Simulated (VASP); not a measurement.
# Sc: relaxation of the cell

Sc, P6_3/mmc (no. 194), 2 atoms in the cell. RevPBE; PAW potentials Sc_sv (PBE set).

The cell is changed on purpose: volume scaled by 1.03.

What the run is for: cell; Relaxation passes: 3.

## Input

INCAR.step1:
```
SYSTEM = Sc
ALGO = Normal ; EDIFF = 1E-7
EDIFFG = -0.002 ; ENCUT = 650
GGA = RE ; GGA_COMPAT = .False.
IBRION = 2 ; ISIF = 3
ISMEAR = 1 ; LASPH = .True.
LCHARG = .False. ; LREAL = .False.
LWAVE = .False. ; NELM = 120
NELMIN = 4 ; NSW = 80
POTIM = 0.5 ; PREC = Accurate
SIGMA = 0.05
```

INCAR.step4, as INCAR.step1 but for:
```
- EDIFFG = -0.002
- IBRION = 2
- ISIF = 3
- NELMIN = 4
- NSW = 80
- POTIM = 0.5
+ ISIF = 2
```

KPOINTS:
```
Automatic mesh
0
Gamma
  13 13 7
  0 0 0
```

POSCAR.step1:
```
Sc
1.0
    3.3417645071      0.0000000000      0.0000000000
   -1.6708822535      2.8940529566      0.0000000000
    0.0000000000      0.0000000000      5.3255142868
Sc
2
Direct
    0.6666666667      0.3333333333      0.7500000000
    0.3333333333      0.6666666667      0.2500000000
```

Commands (each step's output is kept before the next begins):
```
cat potpaw_PBE.64/Sc_sv/POTCAR > POTCAR
cp INCAR.step1 INCAR
cp POSCAR.step1 POSCAR
mpirun -np 1 vasp_std > vasp.out
cp CONTCAR POSCAR
mpirun -np 1 vasp_std > vasp.out
cp CONTCAR POSCAR
mpirun -np 1 vasp_std > vasp.out
cp CONTCAR POSCAR
cp INCAR.step4 INCAR
mpirun -np 1 vasp_std > vasp.out
```

## Result

- Volume (A^3): 50.747
- Pressure left (GPa): 0.00
- Ionic steps: 13
- SCF steps in all: 113

Ionic steps (each pass sets up its plane waves anew for its first cell):

| Pass | Step | Energy (eV) | Volume (A^3/atom) | Pressure (GPa) | SCF steps |
|---|---|---|---|---|---|
| 1 | 1 | -11.98840 | 25.7522 | -0.71 | 14 |
| 1 | 2 | -11.99324 | 25.3247 | 0.13 | 9 |
| 1 | 3 | -11.99328 | 25.2846 | 0.21 | 5 |
| 1 | 4 | -11.99363 | 25.3807 | -0.00 | 8 |
| 1 | 5 | -11.99364 | 25.4023 | -0.05 | 7 |
| 1 | 6 | -11.99366 | 25.3810 | -0.01 | 5 |
| 1 | 7 | -11.99366 | 25.3761 | -0.01 | 4 |
| 1 | 8 | -11.99366 | 25.3663 | 0.01 | 5 |
| 1 | 9 | -11.99366 | 25.3700 | 0.01 | 5 |
| 1 | 10 | -11.99366 | 25.3710 | 0.01 | 4 |
| 1 | 11 | -11.99366 | 25.3735 | 0.00 | 5 |
| 2 | 12 | -11.99361 | 25.3735 | 0.00 | 14 |
| 3 | 13 | -11.99361 | 25.3735 | 0.00 | 14 |

The volume after each pass is 25.3735, 25.3735, 25.3735 A^3/atom.

VASP 6.6.1 took 593 s on 1 core (Intel Xeon Platinum 8488C (Sapphire Rapids)), a shared host.
